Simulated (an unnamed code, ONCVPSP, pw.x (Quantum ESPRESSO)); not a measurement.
# From atom to crystal: ONCV potential for Nb

```
Element                 : niobium (Nb)
Generator               : ONCVPSP 4.0.1
Type                    : optimised norm-conserving Vanderbilt (ONCV)
Functional              : PBE
Relativity              : scalar-relativistic
Frozen core             : [Kr]
Valence charge          : 5
Reference configuration : 4d4 5s0.75 5p0.25
Partial waves           : 5s: rc 3.15 bohr, ncon 4, nbas 8, qcut 1.7 1/bohr, 2 projectors, debl 0.5 Ha; 5p: rc 3.35 bohr, ncon 3, nbas 7, qcut 2.2 1/bohr, 2 projectors, debl 3.8 Ha; 4d: rc 1.90 bohr, ncon 3, nbas 7, qcut 4.9 1/bohr, 2 projectors, debl 3.1 Ha
Local potential         : polynomial inside 1.70 bohr (lpopt 2, dvloc0 0 Ha)
Core correction         : polynomial model core, fcfact 0.35
```

Atomic tests: cutoffs needed: 15 Ha and 52 Ha (the cutoffs (Ha) at which the residual kinetic energy of the hardest occupied pseudo-wave falls to 1 and 0.1 mHa per electron) The cutoffs count occupied waves only; projector 2 of the p channel, the hardest unoccupied one, needs 51 Ha at the loose tolerance.; ghost test: no bound ghost flagged; GHOST(+) flagged for s at 16.5 eV, p at 103.6 eV, p at 527.5 eV; configuration tests: 2 of 4 tests not solved or not reliable.

Crystal test: bcc Nb in pw.x 7.5, no spin, 14³ k-points, Fermi–Dirac smearing 0.01 Ry, cutoffs 120/480 Ry. The reference is all-electron LAPW (unnamed code) with the same functional, mesh and smearing; V0 and B0 come from Birch–Murnaghan fits to the pressures at five volumes. Errors are pseudo minus all-electron; Δ is the rms difference of the E(V) curves that follow from these fits, minima aligned, over ±6 % about the mean V0. Mesh and smearing are coarse, so the numbers serve the comparison and aren't converged zero-temperature values; the lattice is a test structure that the element need not adopt.

All-electron: a0 = 3.314 Å (V0 = 18.20 Å³/atom), B0 = 167.9 GPa.

Q: How far does the potential miss the all-electron equation of state?

A: mean pressure error (GPa): -4.17; a0 (Å): 3.284; a0 error (%): -0.91; B0 error (%): -7.7; Δ (meV/atom): 17.7. The largest radius (3.35 bohr) exceeds half the bond length (2.71 bohr), so the spheres overlap, which is one possible source of error among others. This is a poor potential for the solid. The generator flags a localised state at positive energy (s at 16 eV). Atomic configuration tests: 2 of 4 tests not solved or not reliable.

```tsv
V (Å³/atom)	P all-electron (GPa)	P pseudo (GPa)
17.270	9.63	4.01
17.725	4.62	-0.18
18.179	0.16	-3.93
18.633	-3.83	-7.28
19.088	-7.38	-10.26
```

Q: At the middle volume, how do free energy and pressure move when the wave cutoff is lowered (ecutrho kept at four times it)?

A:

| cutoff (Ry) | shift of F (meV/atom) | shift of P (GPa) |
| --- | --- | --- |
| 54 | +39.2 | -0.09 |
| 72 | +22.8 | -0.03 |
| 96 | +10.8 | -0.58 |

Input at the middle volume:

```
&control
  calculation='scf', prefix='x', pseudo_dir='./', outdir='./tmp', tstress=.true., disk_io='low'
/
&system
  ibrav=0, nat=1, ntyp=1, ecutwfc=120, ecutrho=480, nbnd=9,
  occupations='smearing', smearing='fd', degauss=0.01
/
&electrons
  conv_thr=1e-09, mixing_beta=0.4, electron_maxstep=70
/
ATOMIC_SPECIES
Nb 1.0 Nb.UPF
CELL_PARAMETERS angstrom
  -1.65641822 1.65641822 1.65641822
  1.65641822 -1.65641822 1.65641822
  1.65641822 1.65641822 -1.65641822
ATOMIC_POSITIONS crystal
Nb 0.0000 0.0000 0.0000
K_POINTS automatic
14 14 14 0 0 0
```

```bash
pw.x < Nb.scf.in > Nb.scf.out
```

Lines of the output:

```
Message from routine setup:
     using ibrav=0 with symmetry is DISCOURAGED, use correct ibrav instead
     lattice parameter (alat)  =       5.4216  a.u.
     unit-cell volume          =     122.6780 (a.u.)^3
     number of electrons       =         5.00
     number of Kohn-Sham states=            9
     kinetic-energy cutoff     =     120.0000  Ry
     charge density cutoff     =     480.0000  Ry
     scf convergence threshold =      1.0E-09
     Exchange-correlation= PBE
     number of k points=   104  Fermi-Dirac smearing, width (Ry)=  0.0100
     iteration #  1     ecut=   120.00 Ry     beta= 0.40
     total energy              =     -14.06965983 Ry
     estimated scf accuracy    <       0.10133793 Ry
     iteration #  2     ecut=   120.00 Ry     beta= 0.40
     total energy              =     -14.06455221 Ry
     estimated scf accuracy    <       0.01852879 Ry
     iteration #  3     ecut=   120.00 Ry     beta= 0.40
     total energy              =     -14.06843430 Ry
     estimated scf accuracy    <       0.00032415 Ry
     iteration #  4     ecut=   120.00 Ry     beta= 0.40
     c_bands:  1 eigenvalues not converged
     c_bands:  1 eigenvalues not converged
     total energy              =     -14.06856765 Ry
     estimated scf accuracy    <       0.00023015 Ry
     iteration #  5     ecut=   120.00 Ry     beta= 0.40
     total energy              =     -14.06861631 Ry
     estimated scf accuracy    <       0.00001668 Ry
     iteration #  6     ecut=   120.00 Ry     beta= 0.40
     total energy              =     -14.06861988 Ry
     estimated scf accuracy    <       0.00000009 Ry
     iteration #  7     ecut=   120.00 Ry     beta= 0.40
     total energy              =     -14.06862019 Ry
     estimated scf accuracy    <          9.0E-09 Ry
     iteration #  8     ecut=   120.00 Ry     beta= 0.40
     total energy              =     -14.06862019 Ry
     estimated scf accuracy    <          8.4E-09 Ry
     iteration #  9     ecut=   120.00 Ry     beta= 0.40
     the Fermi energy is    10.9850 ev
!    total energy              =     -14.06862019 Ry
     estimated scf accuracy    <          7.1E-11 Ry
     smearing contrib. (-TS)   =      -0.00656046 Ry
     The total energy is F=E-TS. E is the sum of the following terms:
     one-electron contribution =       7.88175051 Ry
     hartree contribution      =       0.13652415 Ry
     xc contribution           =      -7.54747530 Ry
     ewald contribution        =     -14.53285909 Ry
     convergence has been achieved in   9 iterations
          total   stress  (Ry/bohr**3)                   (kbar)     P=      -39.30
```

The run at the middle volume (104 k-points, 9 iterations) took about 21 s on one core of a shared host (Intel(R) Xeon(R) 6975P-C, 192 threads, 1512 GiB, load 75).
